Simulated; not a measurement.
## Relaxing an invented K₂In₂Ag₃ structure

Theory: DFT PBE, scalar-relativistic, plane waves, PAW. Cutoff 420 eV, Gaussian smearing, Γ-centred meshes. Cell and atoms relax first on a coarse mesh, the cell is then made exact in the group found at 0.06 to 0.08 Å, and last on a converged mesh; the steps can't lower the symmetry of their start. No spin polarisation.

A trial structure of K₂In₂Ag₃ was built thus: random cell by space group and Wyckoff sites (P3m1, No. 156). The dimensions are guesses.

```cif
data_structure
_symmetry_space_group_name_H-M 'P3m1'
_symmetry_Int_Tables_number 156
_cell_length_a 6.5712
_cell_length_b 6.5712
_cell_length_c 6.1012
_cell_angle_alpha 90.000
_cell_angle_beta 90.000
_cell_angle_gamma 120.000
_cell_volume 228.16
loop_
_atom_site_label
_atom_site_type_symbol
_atom_site_symmetry_multiplicity
_atom_site_Wyckoff_symbol
_atom_site_fract_x
_atom_site_fract_y
_atom_site_fract_z
_atom_site_occupancy
K1 K 1 b 0.33333 0.66667 0.48120 1
K2 K 1 a 0.00000 0.00000 0.37019 1
In1 In 1 c 0.66667 0.33333 0.34984 1
In2 In 1 c 0.66667 0.33333 0.02952 1
Ag1 Ag 3 d 0.51750 0.48250 0.18980 1
```

The zero of energy is the elements' standard structures at the same level; no fitted shifts are applied.

Question: Describe the relaxed structure.

Answer: The symmetry goes from P3m1 (No. 156) to P-6m2 (No. 187). The volume per atom grows by 12.1 %, from 32.6 to 36.5 Å³. The shortest distance goes from 1.95 Å (In–In) to 2.78 Å (Ag–Ag). The end is written in a standard setting, so origin, axes and order of atoms can differ from the start's. Conventional cell: a = 6.862 Å, c = 6.272 Å. Around K on its first site lie 6 Ag at 3.52 Å; K on its second site has 6 Ag at 3.45 Å; around In lie 3 Ag at 2.86 Å, 1 In at 3.02 Å and 1 In at 3.25 Å; around Ag lie 2 Ag at 2.78 Å, 2 In at 2.86 Å and 4 K at 3.45–3.52 Å.

```cif
data_structure
_symmetry_space_group_name_H-M 'P-6m2'
_symmetry_Int_Tables_number 187
_cell_length_a 6.8620
_cell_length_b 6.8620
_cell_length_c 6.2720
_cell_angle_alpha 90.000
_cell_angle_beta 90.000
_cell_angle_gamma 120.000
_cell_volume 255.76
loop_
_atom_site_label
_atom_site_type_symbol
_atom_site_symmetry_multiplicity
_atom_site_Wyckoff_symbol
_atom_site_fract_x
_atom_site_fract_y
_atom_site_fract_z
_atom_site_occupancy
K1 K 1 b 0.00000 0.00000 0.50000 1
K2 K 1 e 0.66667 0.33333 0.00000 1
In1 In 2 h 0.33333 0.66667 0.25896 1
Ag1 Ag 3 j 0.13508 0.86492 0.00000 1
```

Question: Give its energy and gap.

Answer: The energy over the elements is 0.00 eV/atom and the gap on the 6×6×6 mesh of the 7-atom cell is 0 eV (a metal).

The formation energy is too near zero to say whether this cell lies below the elements.

The last run used Gaussian smearing of 0.10 eV. The k mesh leaves some 4 meV/atom of noise in the energy of each metallic cell. A structure relaxed within its symmetry needn't be a true minimum. Another cell of the same search, in P6/mmm, lies 35 meV/atom lower, so this cell isn't the stable form at this level.

Timing: 3 of the runs behind this (PBE cell relaxation; inputs of 7 atoms) took 1.8 to 4.6 min of wall time each, on one thread of Arm Neoverse V1. Launch command: `dft run input.yaml --threads 1 --pin off --max-ram 2560MiB --backend cpu --events-out ev --progress --plain --runs-dir out`. The hosts were shared with other jobs. The program was a development build.
